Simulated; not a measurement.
## Strain and the gap of BeI2 (3R-MoS2 type)

BeI2 in the 3R-MoS2-type structure, relaxed with r2SCAN+rVV10. The symmetry is R3m (No. 160, trigonal); conventional cell a = 3.785 Å, c = 21.010 Å, 28.96 Å³ an atom. Be is surrounded by 6 I at 2.77 Å; I is surrounded by 3 Be at 2.77 Å.

The axes x, y and z are those of this cell:
```
CELL_PARAMETERS angstrom
1.89237 1.09256 7.00322
-1.89237 1.09256 7.00322
0.00000 -2.18513 7.00322
ATOMIC_POSITIONS crystal
Be 0.00001 0.00001 0.00001
I 0.41411 0.41411 0.41411
I 0.25255 0.25255 0.25255
```

Unstrained: PBE gives an indirect gap of 1.370 eV, from T to k = (1/8, 1/8, -3/8); the least direct gap is 2.068 eV at L. The r2SCAN gap is indirect, 1.704 eV (T to k = (1/8, 1/8, -3/8)), below the direct gap of 2.396 eV at L. Meshes: PBE 8×8×8, r2SCAN 8×8×8. Strains are changes of length per length. After each strain the atoms were relaxed again with r2SCAN+rVV10 within the symmetry that the strain leaves, so tilts or polar shifts that break it weren't tested; points keep the names that they have in the unstrained zone. No spin polarisation. The prototype was imposed, so other structures may be more stable.

Changes of the least gap in eV (an overlap counts as a negative gap):
```json
{"strain": "biaxial +3.47 % in x and y, z held", "volume change (%)": "+7.1", "space group": "R3m", "PBE": "+0.226", "r2SCAN": "+0.237"}
```

Biaxial +3.47 % in x and y, z held. r2SCAN: the gap goes from 1.704 to 1.941 eV (+0.237 eV); the edges go from T → (1/8, 1/8, -3/8) to T → (0.146, 0.146, -0.370). Stress change with PBE, compression positive: xx -3.24, yy -3.24, zz -0.22 GPa.

No spin-orbit coupling is included; it can move band edges with weight on the heavy atoms by tenths of an eV.

Where an edge lies off the special points, it is a point of the mesh or the k point where a search put PBE's edge or least direct gap, reused for the other functionals, whose own edges may lie a little apart.

Coordinates of k points refer to the reciprocal vectors of the primitive cell of the runs.

Wall time of the runs with 3 atoms in the input: PBE single point (2 runs), 11 to 18 s each; r2SCAN single point (2 runs), 24 to 39 s each. They ran on 2 to 4 threads (processor not recorded). This isn't a like-for-like benchmark. The program was a development build.
